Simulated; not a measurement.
Relaxed sheet of GdSCl:

```xyz
3
Lattice="4.0504 0.0000 0.0000 -2.0252 3.5078 0.0000 0.0000 0.0000 32.0000" Properties=species:S:1:pos:R:3 pbc="T T F"
Gd    0.0000    0.0000   16.1363
S     0.0000    2.3385   17.3778
Cl    2.0252    1.1693   14.4859
```

Theory: DFT PBE+D3(BJ), scalar-relativistic, plane waves, PAW. Cutoff 420 eV; k points 9×9×1 on the computed 3-atom cell (Γ-centred); Gaussian smearing, width 0.02 eV; collinear spin with starting moments 7.6 0.0 0.0 μB. No periodic images along c.

Atoms relax at each strain; gaps are the least on the k mesh and, where one was run, the band path; stress is positive in compression. Unstrained, the thickness is 2.892 Å; its gap was read on the k mesh alone and doesn't compare with the rows, so it is left out.

Q: How does it respond to biaxial strain?

A: 
```tsv
strain (%)	ΔE (meV/cell)	σxx (N/m)	σyy (N/m)	gap	thickness (Å)
-4	75.8	2.27	2.27	2.42 eV	3.066
-2	18.7	1.07	1.07	2.45 eV	2.979
+2	16.6	-0.92	-0.92	2.23 eV	2.804
+4	65.6	-1.77	-1.77	2.10 eV	2.718
+7	194.9	-2.83	-2.83	1.88 eV	2.583
```

The state reached may not be the lowest one. Spin-orbit coupling is left out, which matters for the bands of heavy elements. Without a Hubbard U the f levels lie too near the Fermi level, so gaps, band edges and the localisation of f electrons are unreliable. The sheet is a generated trial structure of the 1T type, which may not exist. Semilocal functionals without U can misjudge the magnetic state of such a slab.

The stresses at ±2 % give slopes of 50 (xx) and 50 N/m (yy), which are C11 + C12 and C22 + C12 of the sheet. The energy agrees: (ΔE₊ + ΔE₋)/(ε²·A) with A = 14.21 Å² is 99 N/m, against their sum of 99 N/m. Compression by 2 % costs more than stretching (19 against 17 meV), the usual anharmonicity of bonds.

Wall times with 3 atoms in the input, where recorded: PBE+D3(BJ) cell relaxation, 22 s; PBE+D3(BJ) relaxation (5 runs), 38 to 62 s each. They ran on 4 threads of Arm Neoverse V1. Launch command: `dft run input.yaml --threads 4 --pin off --max-ram 10240MiB --backend cpu --events-out ev --progress --plain --runs-dir out`. This isn't a like-for-like benchmark. The hosts were shared, so the times are rough. The program was a development build.
